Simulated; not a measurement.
Elements on the sites of an ideal bcc lattice, at a guessed lattice constant:

```yaml
crystal:
  lattice:
    - [6.52965, 0.00000, 0.00000]
    - [0.00000, 6.52965, 0.00000]
    - [0.00000, 0.00000, 6.52965]
  atoms:
    - { symbol: Al, position: [0.50000, 0.00000, 0.00000] }
    - { symbol: Al, position: [0.00000, 0.50000, 0.00000] }
    - { symbol: Al, position: [0.00000, 0.00000, 0.50000] }
    - { symbol: Al, position: [0.50000, 0.50000, 0.00000] }
    - { symbol: Al, position: [0.50000, 0.00000, 0.50000] }
    - { symbol: Al, position: [0.00000, 0.50000, 0.50000] }
    - { symbol: Al, position: [0.25000, 0.75000, 0.25000] }
    - { symbol: Al, position: [0.50000, 0.50000, 0.50000] }
    - { symbol: Ta, position: [0.00000, 0.00000, 0.00000] }
    - { symbol: Ta, position: [0.25000, 0.25000, 0.25000] }
    - { symbol: Ta, position: [0.75000, 0.25000, 0.25000] }
    - { symbol: Ta, position: [0.25000, 0.25000, 0.75000] }
    - { symbol: Ta, position: [0.75000, 0.75000, 0.25000] }
    - { symbol: Ta, position: [0.75000, 0.25000, 0.75000] }
    - { symbol: Ta, position: [0.25000, 0.75000, 0.75000] }
    - { symbol: Ta, position: [0.75000, 0.75000, 0.75000] }
```

Cell and atoms were relaxed without symmetry on coarser meshes and computed once more. These are results of DFT PBE, scalar-relativistic, plane waves, PAW, not measurements.

Cutoff 420 eV; k points 5×6×5 on the computed 16-atom cell (Γ-centred); Gaussian smearing, width 0.10 eV; no spin polarisation.

The relaxation ran on 2×2×2 (shifted) and then 4×3×3 k points with a smearing of 0.1 eV, from sites shaken by 0.02 Å.

Problem. What does the relaxation give?

Solution. A volume of 16.94 Å³/atom and no gap on the mesh. It lies 0.18 eV/atom below the elements' standard states (static lattices, no corrections for gases). The atoms leave their sites by 0.54 Å (root mean square) and 0.58 Å at most, and the cell stretches by up to 13.2 % at fixed volume, so the lattice hasn't survived.

```xyz
16
Lattice="5.7085 0.2275 0.2263 0.2310 6.9102 0.3553 0.2322 0.3550 6.9087" Properties=species:S:1:pos:R:3 pbc="T T T"
Al    2.8067    0.5008    0.4575
Al    6.0033    3.6410    6.9124
Al    0.3772    6.7317    3.4502
Al    3.2132    3.5676    6.8374
Al    3.2192    6.8425    3.5224
Al    0.2628    3.9967    4.0074
Al    1.8804    4.9935    1.6881
Al    3.0714    4.1257    4.1305
Ta    5.6364    0.5381    0.6154
Ta    1.3099    2.2416    2.1833
Ta    4.1850    2.3399    2.3457
Ta    1.8850    1.6968    4.9124
Ta    4.7666    5.0616    1.8344
Ta    4.7351    1.8052    5.0893
Ta    1.5619    5.8496    5.8609
Ta    4.4386    5.9660    5.9337
```

The final mesh leaves forces up to 0.12 eV/Å and stresses up to 0.2 GPa: the relaxation ran on a coarser mesh, so the cell's shape, its bonds and its energy belong partly to that mesh.

Spin-orbit coupling is left out, which matters for the bands of heavy elements.

Cost: 2 runs of about 9.1 core-minutes in all (earlier runs that led there not counted), on Arm Neoverse V1 (shared hosts).